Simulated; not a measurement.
BaCrO3: input and output

Input file of the program:

```yaml
crystal:
  lattice:
    - [3.94595958, 0.0, 0.0]
    - [0.0, 3.94595958, 0.0]
    - [0.0, 0.0, 3.94595958]
  atoms:
    - { symbol: Ba, position: [0.0, 0.0, 0.0] }
    - { symbol: Cr, position: [0.5, 0.5, 0.5] }
    - { symbol: O, position: [0.0, 0.5, 0.5] }
    - { symbol: O, position: [0.5, 0.0, 0.5] }
    - { symbol: O, position: [0.5, 0.5, 0.0] }
  symmetry: { tolerance: 0.0003 }
kpoints:
  mp_grid: { grid: [9, 9, 9], shift: [0, 0, 0] }
  band_path:
    path:
      - [0.0, 0.0, 0.0]
      - [0.0, 0.5, 0.0]
      - [0.5, 0.5, 0.0]
      - [0.0, 0.0, 0.0]
      - [0.5, 0.5, 0.5]
      - [0.0, 0.5, 0.0]
      - [0.5, 0.5, 0.5]
      - [0.5, 0.5, 0.0]
    npoints: 8
magnetization:
  spin_polarized: false
scf:
  occupations: { method: gaussian, width: 0.1693 }
  lower_state_search: "off"
  max_iter: 200
hamiltonian:
  pseudopotentials: { kind: paw }
  xc: r2scan
basis:
  ecutwfc: 500
  fft_grid_basis: typed
output:
  forces: true
  stress: true
  eigenvalues: true
  bader: true
  populations: true
  elf: true
  write_potential: true
  volumetric_format: npy
  dos:
    e_range: [-12, 8]
    de: 0.05
    projected: { site_lists: { Ba: [Ba], Cr: [Cr], O: [O] } }
checkpoint:
  read: saved_state
```

The run starts from an earlier solution of this cell. 

Parts of the output:

```
Free energy (F): -11057.1991 eV
Harris-Foulkes:  -11057.1991 eV  (|F-HF|=1.23e-8)
Internal energy: -11057.1482 eV  (E = F + TS)
E sigma→0 (E₀):  -11057.1737 eV
Entropy (-TS):   -0.0509 eV (-10.176 meV/atom)
Fermi energy:    11.9486 eV
--- Per-component energies (eV) ---
  E_band       = -237.5554
  E_kinetic    = 1037.2337
  E_local      = -2903.3763  (includes V_loc(G=0)·N_el)
  E_nonlocal   = 273.1289
  E_hartree    = 1182.7861
  E_xc         = -516.2310
  E_vxc        = -665.6516  (∫ρ·V_xc dr)
  E_paw        = -6928.7722  (= ΣΔE_a)
  E_vpaw       = -384.0974  (= ΣTr[D̂ρ^β])
  E_aug_tail   = 0.0033  (compensation charges beyond the density's cutoff)
  E_vtau       = 39.6366  (kinetic-family band-sum trace: ∫τ·v_τ [+ j·A + Jᵃ·Aᵃ] dr)
  E_ewald      = -3201.6231
  E_core_change = -0.2977  (= ΣΔE_core)
  E_smearing   = -0.0509  (= −TS)
--- Stress (GPa, compression-positive) ---
       -8.1162       0.0000       0.0000
        0.0000      -8.1162       0.0000
        0.0000       0.0000      -8.1162
  P = ⅓ Tr σ = -8.1162 GPa (-81.162 kbar)
--- Löwdin populations: 5 sites ---
  site symbol       q [e]
     0     Ba      8.1782
     1     Cr     12.9046
     2      O      6.8556
     3      O      6.8556
     4      O      6.8556
  spilling = 0.0083 (of n_electrons = 42.0000)
--- Bader charges: 5 sites ---
  site symbol  charge [e]  shift [e]
     0     Ba      1.5896     0.0000
     1     Cr      1.9530     0.0021
     2      O     -1.1808     0.0007
     3      O     -1.1808     0.0007
     4      O     -1.1808     0.0007
```

Origin: a known structure type with other elements, at an estimated volume, so it need not be a known compound. Caveats: no spin polarisation, so a magnetic state may lie lower; wide smearing.

The run behind this (5 atoms in its input) took 41 s of wall time on one thread (processor not recorded). The program was a development build.
